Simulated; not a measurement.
All numbers below come from DFT PBE, scalar-relativistic, plane waves, PAW. All cells share a 420 eV cutoff and Γ-centred k meshes spaced at most about 0.3 Å⁻¹ (about 0.25 or finer for metals, 2π included). No spin polarisation.

Each guess is relaxed in cell and atoms at zero pressure, on a coarse mesh first where it starts far from rest and then on a converged one. The steps can't lower the symmetry of the start, but it can rise. Energies are static (0 K, no zero-point motion).

Two unrelaxed guesses for RbAl2:

A.

```
CELL_PARAMETERS angstrom
4.07320 0.00000 0.00000
0.00000 4.07320 0.00000
0.00000 0.00000 4.65893
ATOMIC_POSITIONS crystal
Rb 0.50000 0.50000 0.50000
Al 0.00000 0.00000 0.19042
Al 0.00000 0.00000 0.80958
```

B.

```
CELL_PARAMETERS angstrom
5.05824 0.00000 0.00000
-2.52912 4.38057 0.00000
0.00000 0.00000 3.14246
ATOMIC_POSITIONS crystal
Rb 0.00000 0.00000 0.00000
Al 0.33333 0.66667 0.50000
Al 0.66667 0.33333 0.50000
```

Problem. Do they relax into the same structure? If not, which is lower?

Solution. No. B ends lower, by 0.38 eV/atom. A: P4/mmm at 25.8 Å³/atom → P4/mmm at 45.2 Å³/atom; B: P6/mmm at 23.2 Å³/atom → P6/mmm (AlB2 type) at 35.4 Å³/atom. Counting all near atoms (those within 1.25 times the shortest distance at each site; a plus sign parts nearer from farther groups), the end of A has Rb 8+2, Al 2 and the end of B has Rb 12+6, Al 3. End of A. Conventional cell: a = 5.305 Å, c = 4.817 Å. Rb has 8 Al at 3.94 Å and 2 Rb at 4.82 Å; Al is surrounded by 2 Al at 2.41 Å and 4 Rb at 3.94 Å. End of B. Conventional cell: a = 4.538 Å, c = 5.955 Å. Rb is surrounded by 12 Al at 3.97 Å and 6 Rb at 4.54 Å; Al is surrounded by 3 Al at 2.62 Å and 6 Rb at 3.97 Å.

Ends held by symmetry can be saddle points. Even the lowest of the cells shown lies +0.26 eV/atom against the elements. Some structure types and database cells were kept out of the candidates from the start, so a known form may be missing.
